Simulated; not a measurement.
input.yaml

```yaml
crystal:
  lattice:
    - [2.8033701174, 0.0, 0.0]
    - [-1.4016850587, 2.4277897379, 0.0]
    - [0.0, 0.0, 4.5138801907]
  atoms:
    - { symbol: Mn, position: [0.3333333333, 0.6666666667, 0.25], spin: 3.753, spin_axis: [0, 0, 1] }
    - { symbol: Mn, position: [0.6666666667, 0.3333333333, 0.75], spin: 3.753, spin_axis: [0, 0, 1] }
hamiltonian:
  xc: r2scan
  pseudopotentials:
    kind: paw_fr
    paw:
      Mn: "pseudopotentials/Mn.paw"
basis:
  ecutwfc: 500
  fft_grid_basis: typed
kpoints:
  mp_grid: { grid: [13, 13, 7], shift: [0, 0, 0] }
magnetization:
  noncollinear: true
  spin_orbit: true
scf:
  occupations: { method: fermi_dirac, width: 0.05 }
```

and its output:

```
Engine: dft, x86_64-unknown-linux-gnu
Pseudopotentials: kind: paw_fr
Pseudopotential: Mn, paw_fr, valence charge 15, recommended cutoff 500 eV (meta_gga) 
Functional definition: r2SCAN
  parameter k0 = 0.174
  parameter k1 = 0.065
  parameter a1 = 4.9479
  exchange = r2scan_x(k0 = k0, k1 = k1, a1 = a1)
  correlation = r2scan_c
Crystal: 2 atoms, lattice volume = 30.721 Å³
Basis set: ecut = 500 eV, 785 PW (Γ), exchange–correlation on 96×96×144 points (64 copies of the dense FFT grid, shifted against one another)
Bands: 38, of which v1, the nominal top of the filled ones, is band 30 counted from 1 (29 counted from 0)
Symmetry: 12 space group operations + 12 with time reversal
Magnetic group: BNS 194.270 (UNI 1500), of the structure as read, at distance tolerance 3.1e-5 Å
k-points: 84 of 1183 (time reversal used)
Projection manifold: j_resolved (fully-relativistic pseudo-atomic orbitals)
Non-local potential: Mn, projectors of the file, l = 0: 3, l = 1: 4, l = 2: 6, l = 3: 2
PAW form: soft (Blöchl's): semilocal exchange-correlation on the pseudo side does not see the compensation charge
PAW frozen core: Mn, regenerated for the run's functional (the file was generated under x = pbe(κ = 0.804, μ = 0.2195149727645171), c = pbe(β = 0.06672455060314922))
PAW one-centre angular grid: Mn, 590 points (default); XC on 224 Gauss nodes
Initial density: superposition of atomic densities (chi_scale 0.1, normalization cell)
Starting moments: Σ|m| = 7.506 μB on 2 of 2 sites
Initial wavefunctions: pseudopotential atomic-orbital guess
Functional: x = r2scan, c = r2scan; τ floored in thin density (d = 2e-4 eV/Å³)
iter 1 solved again at ethr=1.73e-4 eV; its pass at ethr=3.10e-3 eV (dr2=5.19e-2 eV) is discarded
SCF iter   1: F=—  HF=-7803.768664 eV  |F-HF|=—  |Δ(HF+E_count)|=         —  Δρ=4.29e-2  dr2=4.90e-2  dr2_τ=3.22e-2  dr2_m=1.30e-1  ethr=1.73e-4  |M|=7.63e0 ∫|m|=7.63e0 μB  |m|>n=0.0e0 m-floor=0.0e0 τ_xc=1.9e-31  β_m=1.00  ⟨swp⟩=1.8  Hψ=20923  notcnv=0
SCF iter   2: F=—  HF=-7804.644649 eV  |F-HF|=—  |Δ(HF+E_count)|=   8.76e-1  Δρ=1.68e-2  dr2=2.46e-2  dr2_τ=9.86e-4  dr2_m=1.99e-2  ethr=1.63e-4  |M|=7.51e0 ∫|m|=7.59e0 μB  |m|>n=0.0e0 m-floor=0.0e0 τ_xc=6.6e-4  β_m=1.00  ⟨swp⟩=3.6  Hψ=7987  notcnv=0  defer=1  κ⁻¹=1.0e0(r=1)
SCF iter   3: F=—  HF=-7804.946139 eV  |F-HF|=—  |Δ(HF+E_count)|=   3.01e-1  Δρ=8.48e-3  dr2=1.16e-2  dr2_τ=2.60e-4  dr2_m=3.54e-3  ethr=8.21e-5  |M|=7.45e0 ∫|m|=7.61e0 μB  |m|>n=0.0e0 m-floor=0.0e0 τ_xc=1.2e-3  β_m=1.00  ⟨swp⟩=2.5  Hψ=6836  notcnv=0  defer=137  κ⁻¹=1.8e-1(r=2)
SCF iter   4: F=—  HF=-7805.117800 eV  |F-HF|=—  |Δ(HF+E_count)|=   1.72e-1  Δρ=3.31e-3  dr2=3.59e-4  dr2_τ=2.87e-5  dr2_m=7.72e-4  ethr=3.88e-5  |M|=7.45e0 ∫|m|=7.64e0 μB  |m|>n=0.0e0 m-floor=0.0e0 τ_xc=1.4e-3  β_m=1.00  ⟨swp⟩=2.1  Hψ=6127  notcnv=0  defer=138  κ⁻¹=2.5e-3(r=3)
SCF iter   5: F=—  HF=-7805.217959 eV  |F-HF|=—  |Δ(HF+E_count)|=   1.00e-1  Δρ=2.19e-3  dr2=2.49e-4  dr2_τ=1.20e-5  dr2_m=3.37e-4  ethr=1.20e-6  |M|=7.46e0 ∫|m|=7.66e0 μB  |m|>n=0.0e0 m-floor=0.0e0 τ_xc=1.5e-3  β_m=1.00  ⟨swp⟩=2.2  Hψ=5745  notcnv=0  defer=138  κ⁻¹=2.9e-4(r=4)
SCF iter   6: F=—  HF=-7805.271870 eV  |F-HF|=—  |Δ(HF+E_count)|=   5.39e-2  Δρ=1.00e-3  dr2=2.09e-4  dr2_τ=6.83e-6  dr2_m=6.70e-5  ethr=8.30e-7  |M|=7.46e0 ∫|m|=7.67e0 μB  |m|>n=0.0e0 m-floor=0.0e0 τ_xc=1.6e-3  β_m=1.00  ⟨swp⟩=2.2  Hψ=5894  notcnv=0  defer=138  κ⁻¹=1.1e-4(r=5)
SCF iter   7: F=—  HF=-7805.302467 eV  |F-HF|=—  |Δ(HF+E_count)|=   3.06e-2  Δρ=1.30e-3  dr2=2.91e-5  dr2_τ=4.29e-6  dr2_m=1.19e-4  ethr=6.95e-7  |M|=7.48e0 ∫|m|=7.68e0 μB  |m|>n=0.0e0 m-floor=0.0e0 τ_xc=1.6e-3  β_m=1.00  ⟨swp⟩=2.1  Hψ=5626  notcnv=0  defer=139  κ⁻¹=4.4e-6(r=6)
SCF iter   8: F=—  HF=-7805.317438 eV  |F-HF|=—  |Δ(HF+E_count)|=   1.50e-2  Δρ=1.05e-3  dr2=2.08e-5  dr2_τ=2.00e-6  dr2_m=7.77e-5  ethr=9.69e-8  |M|=7.49e0 ∫|m|=7.69e0 μB  |m|>n=0.0e0 m-floor=0.0e0 τ_xc=1.6e-3  β_m=1.00  ⟨swp⟩=2.5  Hψ=5726  notcnv=0  defer=139  κ⁻¹=1.3e-7(r=7)
SCF iter   9: F=—  HF=-7805.325724 eV  |F-HF|=—  |Δ(HF+E_count)|=   8.29e-3  Δρ=6.39e-4  dr2=2.91e-6  dr2_τ=1.10e-6  dr2_m=2.88e-5  ethr=6.93e-8  |M|=7.49e0 ∫|m|=7.70e0 μB  |m|>n=0.0e0 m-floor=0.0e0 τ_xc=1.6e-3  β_m=1.20  ⟨swp⟩=2.1  Hψ=5738  notcnv=0  defer=138
Mixer restart at iter 9: flushing history
spin-set hold released at iteration 9 (site moments contracting): the magnetisation degrees of freedom join the quasi-Newton model from the next iteration; the mixer history was flushed
SCF iter  10: F=—  HF=-7805.330272 eV  |F-HF|=—  |Δ(HF+E_count)|=   4.55e-3  Δρ=4.66e-4  dr2=5.22e-6  dr2_τ=4.32e-7  dr2_m=1.53e-5  ethr=9.70e-9  |M|=7.50e0 ∫|m|=7.71e0 μB  |m|>n=0.0e0 m-floor=0.0e0 τ_xc=1.6e-3  β_m=1.20  ⟨swp⟩=2.9  Hψ=6953  notcnv=0  defer=138  κ⁻¹=1.0e0(r=1)
SCF iter  11: F=—  HF=-7805.333792 eV  |F-HF|=—  |Δ(HF+E_count)|=   3.52e-3  Δρ=2.40e-4  dr2=2.32e-6  dr2_τ=1.98e-7  dr2_m=4.07e-6  ethr=9.70e-9  |M|=7.51e0 ∫|m|=7.72e0 μB  |m|>n=0.0e0 m-floor=0.0e0 τ_xc=1.6e-3  β_m=1.20  ⟨swp⟩=3.0  Hψ=7695  notcnv=0  defer=137  κ⁻¹=4.8e-1(r=2)
SCF iter  12: F=—  HF=-7805.335848 eV  |F-HF|=—  |Δ(HF+E_count)|=   2.06e-3  Δρ=1.40e-4  dr2=9.24e-7  dr2_τ=2.87e-8  dr2_m=1.37e-6  ethr=7.74e-9  |M|=7.52e0 ∫|m|=7.72e0 μB  |m|>n=0.0e0 m-floor=0.0e0 τ_xc=1.6e-3  β_m=1.20  ⟨swp⟩=3.0  Hψ=7791  notcnv=0  defer=137  κ⁻¹=3.8e-2(r=3)
SCF iter  13: F=—  HF=-7805.336033 eV  |F-HF|=—  |Δ(HF+E_count)|=   1.85e-4  Δρ=3.99e-5  dr2=3.89e-7  dr2_τ=8.11e-9  dr2_m=5.54e-8  ethr=3.08e-9  |M|=7.52e0 ∫|m|=7.73e0 μB  |m|>n=0.0e0 m-floor=0.0e0 τ_xc=1.5e-3  β_m=1.20  ⟨swp⟩=3.0  Hψ=7679  notcnv=0  defer=137  κ⁻¹=1.1e-2(r=4)
SCF iter  14: F=—  HF=-7805.336035 eV  |F-HF|=—  |Δ(HF+E_count)|=   2.60e-6  Δρ=4.11e-5  dr2=1.40e-8  dr2_τ=1.87e-9  dr2_m=1.19e-7  ethr=3.33e-10  |M|=7.52e0 ∫|m|=7.73e0 μB  |m|>n=0.0e0 m-floor=0.0e0 τ_xc=1.5e-3  β_m=1.20  ⟨swp⟩=2.0  Hψ=10585  notcnv=0  κ⁻¹=4.1e-4(r=5)
SCF iter  15: F=—  HF=-7805.336035 eV  |F-HF|=—  |Δ(HF+E_count)|=   3.35e-7  Δρ=4.83e-6  dr2=1.59e-9  dr2_τ=3.02e-10  dr2_m=1.65e-9  ethr=4.68e-11  |M|=7.52e0 ∫|m|=7.73e0 μB  |m|>n=0.0e0 m-floor=0.0e0 τ_xc=1.5e-3  β_m=1.20  ⟨swp⟩=4.0  Hψ=9236  notcnv=0  κ⁻¹=1.8e-4(r=6)
SCF iter  16: F=—  HF=-7805.336036 eV  |F-HF|=—  |Δ(HF+E_count)|=   1.17e-6  Δρ=5.16e-6  dr2=1.15e-9  dr2_τ=5.57e-11  dr2_m=1.88e-9  ethr=5.30e-12  |M|=7.52e0 ∫|m|=7.73e0 μB  |m|>n=0.0e0 m-floor=0.0e0 τ_xc=1.5e-3  β_m=1.20  ⟨swp⟩=4.0  Hψ=10311  notcnv=0  κ⁻¹=1.9e-5(r=7)
SCF iter  17: F=-7805.336036 eV  HF=-7805.336036 eV  |F-HF|=5.05e-8  |Δ(HF+E_count)|=   4.18e-8  Δρ=2.11e-6  dr2=9.84e-11  dr2_τ=9.40e-12  dr2_m=3.13e-10  ethr=3.84e-12  |M|=7.52e0 ∫|m|=7.73e0 μB  |m|>n=0.0e0 m-floor=0.0e0 τ_xc=1.5e-3  ⟨swp⟩=3.8  Hψ=8979  notcnv=0
SCF 1 converged in 17 iterations: F = -7805.336036 eV  dr2 = 9.84e-11
SCF converged after 17 iterations
Stability not checked: this state was not tested for a lower state beside it, because the mixer in use, unlike msr1, does not test its closes by its own steps (another_mixer; see scf.mixing.algorithm and scf.lower_state_search)
Magnetization: |M| = 7.5208 μB,  M = (+0.0000, +0.0000, +7.5208) μB
Absolute magnetization: 7.7282 μB (∫|m|, with the PAW one-centre terms)
  site 0: m = (-0.0000, -0.0000, +3.7591) μB, |m| = 3.7591 μB  (R = 1.15 Å)
  site 1: m = (-0.0000, +0.0000, +3.7591) μB, |m| = 3.7591 μB  (R = 1.15 Å)
Free energy (F): -7805.336036 eV
Harris-Foulkes:  -7805.336036 eV  (|F-HF|=5.05e-8)
Internal energy: -7805.321650 eV  (E = F + TS)
E sigma→0 (E₀):  -7805.328843 eV
Entropy (-TS):   -0.014386 eV (-7.193 meV/atom)
Fermi energy:    13.625218 eV
--- Per-component energies (eV) ---
  E_band       = -538.027283
  E_kinetic    = 601.304890
  E_local      = -3897.316014  (includes V_loc(G=0)·N_el)
  E_nonlocal   = 500.422887
  E_hartree    = 1598.130407
  E_xc         = -215.671792
  E_vxc        = -317.330432  (∫ρ·V_xc dr)
  E_paw        = -2627.436006  (= ΣΔE_a)
  E_vpaw       = -643.121385  (= ΣTr[D̂ρ^β])
  E_aug_tail   = -0.000009  (compensation charges beyond the density's cutoff)
  E_vtau       = 21.752670  (kinetic-family band-sum trace: ∫τ·v_τ [+ j·A + Jᵃ·Aᵃ] dr)
  E_ewald      = -3764.190085
  E_core_change = -0.565930  (= ΣΔE_core)
  E_smearing   = -0.014386  (= −TS)
  E_closure    = -0.000000  (closes the sum)
  Σ components = -7805.336036   (vs F -7805.336036, Δ=0.00e0)
```

Launched by

```sh
dft run input.yaml --threads 1 --pin off --max-ram 3584MiB --backend cpu --events-out ev --progress --plain --runs-dir out
```

On 1 thread of Intel(R) Xeon(R) Platinum 8259CL CPU @ 2.50GHz (Skylake/Cascade Lake) (shared host) this took about 120 s of wall time and 120 s of CPU time.
